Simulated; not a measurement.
Below is a relaxed structure of Zr4AgSe3. The cell was found from a structure generator's guess, not taken from experiment.

Computed with DFT PBE, scalar-relativistic, plane waves, PAW. Cutoff 420 eV, Γ-centred mesh, Gaussian smearing, no spin polarisation.

```yaml
crystal:
  lattice:
    - [-2.75685, 2.75685, 5.48374]
    - [2.75685, -2.75685, 5.48374]
    - [2.75685, 2.75685, -5.48374]
  atoms:
    - { symbol: Zr, position: [0.74244, 0.74244, 0.00000] }
    - { symbol: Zr, position: [0.25756, 0.25756, 0.00000] }
    - { symbol: Zr, position: [0.00000, 0.50000, 0.50000] }
    - { symbol: Zr, position: [0.50000, 0.00000, 0.50000] }
    - { symbol: Ag, position: [0.00000, 0.00000, 0.00000] }
    - { symbol: Se, position: [0.50000, 0.50000, 0.00000] }
    - { symbol: Se, position: [0.25000, 0.75000, 0.50000] }
    - { symbol: Se, position: [0.75000, 0.25000, 0.50000] }
```

Energies over the elements count from the elements' standard structures at the same level, with no fitted energy shifts.

(1) Find its symmetry and describe it.

(2) What is its formation energy per atom?

(3) Is it a metal?

(4) From what recipe could a structure generator have reached it?

Answers

(1) I4/mmm (No. 139). Conventional cell: a = 5.514 Å, c = 10.967 Å. Zr on a site of symmetry 4mm has 5 Se at 2.66–2.76 Å and 1 Ag at 2.82 Å; around Zr on a site of symmetry mmm lie 4 Se at 2.74–2.76 Å and 2 Ag at 2.76 Å; around Ag lie 6 Zr at 2.76–2.82 Å; around Se on a site of symmetry 4/mmm lie 6 Zr at 2.66–2.76 Å; 1 more site not described.

(2) −0.81 eV/atom.

(3) Yes, bands cross the Fermi level on the 8×8×8 mesh.

(4) One such recipe: species swapped into a database cell of Y4SiS3 (I4/mmm, No. 139). Other recipes can lead to the same cell.

The last run used an 8×8×8 mesh for its 8-atom cell and Gaussian smearing of 0.10 eV. An odd number of electrons in the primitive cell allows no gap without spin; a larger cell or a magnetic state could open one. The reference form of Se is held partly by dispersion forces, which this level lacks. Symmetry constrained the relaxation, so the result can be a saddle point. Another cell of the same search, in P-6m2, lies 84 meV/atom lower, so this cell isn't the stable form at this level.

Wall-clock times with 8 atoms in the input, where recorded: PBE single point (2 runs), 28 to 31 s each; PBE cell relaxation (3 runs), 74 s to 5 min each. They ran on one thread of Intel Xeon at 2.7 GHz. Launch command: `dft run input.yaml --threads 1 --pin off --max-ram 2560MiB --backend cpu --events-out ev --progress --plain --runs-dir out`. The times give a sense of scale, and aren't a controlled comparison. The hosts were shared, so the times are rough. The program was a development build.
